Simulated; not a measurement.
**How far is this Cd₄SeS₃ from the hull?**

Method: DFT PBE, scalar-relativistic, plane waves, PAW. All cells share a 420 eV cutoff and Γ-centred k meshes spaced at most about 0.3 Å⁻¹ (2π included). No spin polarisation.

Energies over the elements count from the elements' standard structures at the same level, with no fitted energy shifts.

Temperature and zero-point effects are left out. The reference forms of S and Se are held partly by dispersion forces, which this level lacks.

The competitors are the elements and 6 reference phases of this chemical system (from databases or known types: Cd2S, Cd2SeS, CdS, CdS2, CdSe, CdSe2), relaxed at the same level; other known phases may be missing.

The candidate was reached from: Se and S ordered on wurtzite sites.

Space group P3m1 (No. 156). a = 4.241 Å, b = 4.241 Å, c = 13.827 Å, α = 90.00°, β = 90.00°, γ = 120.00°
| atom | site | symmetry | x | y | z |
| --- | --- | --- | --- | --- | --- |
| Cd | 1b | 3m. | 0.3333 | 0.6667 | 0.0048 |
| Cd | 1b | 3m. | 0.3333 | 0.6667 | 0.4943 |
| Cd | 1c | 3m. | 0.6667 | 0.3333 | 0.2495 |
| Cd | 1c | 3m. | 0.6667 | 0.3333 | 0.7604 |
| Se | 1b | 3m. | 0.3333 | 0.6667 | 0.6885 |
| S | 1b | 3m. | 0.3333 | 0.6667 | 0.1908 |
| S | 1c | 3m. | 0.6667 | 0.3333 | 0.4356 |
| S | 1c | 3m. | 0.6667 | 0.3333 | 0.9460 |

The lowest competing mixture at this composition:

```json
{"phase": "CdS", "space group": "P6_3mc (No. 186)", "source": "COD", "share of atoms": "0.7500", "ΔE_f (eV/atom)": "-0.660"}
{"phase": "CdSe", "space group": "F-43m (No. 216)", "source": "Materials Project", "share of atoms": "0.2500", "ΔE_f (eV/atom)": "-0.633"}
```

Q: What are the hull's energy here, the candidate's formation energy and its margin?

A: The hull lies at -0.653 eV/atom, the weighted sum of the last column. The candidate has -0.646 eV/atom, which is 7 meV/atom above it. The candidate matches no cell in the subsets of the Crystallography Open Database and the Materials Project at hand. Such a margin is small enough for a metastable phase. Checks: no imaginary mode on a 2×2×1 q mesh.
